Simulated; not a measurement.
Relaxed sheet of CaBrCl (a trial structure of the 1T type), cell area A = 14.833 Å²:

```yaml
crystal:
  lattice:
    - [4.13856, 0.00000, 0.00000]
    - [-2.06928, 3.58409, 0.00000]
    - [0.00000, 0.00000, 32.00000]
  periodic: [true, true, false]
  atoms:
    - { symbol: Ca, position: [0.00000, 0.00000, 0.50258] }
    - { symbol: Cl, position: [0.33333, 0.66667, 0.54561] }
    - { symbol: Br, position: [0.66667, 0.33333, 0.45181] }
```

Theory: DFT PBE+D3(BJ), scalar-relativistic, plane waves, PAW. Plane waves to 420 eV, a k mesh through Γ of 6×6×1 on the computed 3-atom cell and Gaussian smearing (0.02 eV); no spin polarisation. The sheet is isolated along c (Coulomb cut-off).

Under biaxial strain, atoms relaxed, stress positive in compression; ΔE is the free energy at this smearing, of which the stress is the derivative:

```
strain (%)  σxx (N/m)  σyy (N/m)  ΔE (meV/cell) thickness (Å)
        -2      0.644      0.644          11.97          3.084
        +2     -0.551     -0.551          10.19          2.922
```

**Question.** Which in-plane elastic constants follow from the stresses?

**Answer.** With εxx = εyy = ε the tension along x is (C11 + C12)ε. The central difference gives C11 + C12 = (0.644 − (-0.551))/0.04 = 29.9 N/m and C22 + C12 = 29.9 N/m. The layer modulus for a change of area, (C11 + C22 + 2C12)/4, is 14.9 N/m.

**Question.** Do the energies agree?

**Answer.** The second difference [ΔE(−ε) + ΔE(+ε)]/(A·ε²) = (11.97 + 10.19) meV/(14.833 Å² × 0.0004) × 16.02 N/m per eV/Å² = 59.8 N/m should equal C11 + C22 + 2C12 = 59.8 N/m; they differ by 0.1 %, so the two routes agree. The stress in compression and in tension differ in size because of the third-order constants.

**Question.** The unstrained thickness between the outer atoms is 3.002 Å. How does it respond?

**Answer.** d ln t/dε = (2.922 − 3.084)/(3.002 × 0.04) = -1.35: the sheet thins as it is stretched, as its bonds turn towards the plane.

**Question.** The gap on the k mesh is 4.957 eV at −2 %, 5.125 eV unstrained and 5.259 eV at +2 %. What is its slope?

**Answer.** On the stretched side 67 meV a percent, on the compressed side 84 meV a percent.

Wall-clock times with 3 atoms in the input, where recorded: PBE+D3(BJ) cell relaxation, 16 s; PBE+D3(BJ) relaxation (5 runs), 34 to 41 s each. They ran on one thread (processor not recorded). Launch command: `dft run input.yaml --threads 1 --pin off --max-ram 3072MiB --backend cpu --events-out ev --progress --plain --runs-dir out`. This isn't a like-for-like benchmark. The program was a development build.
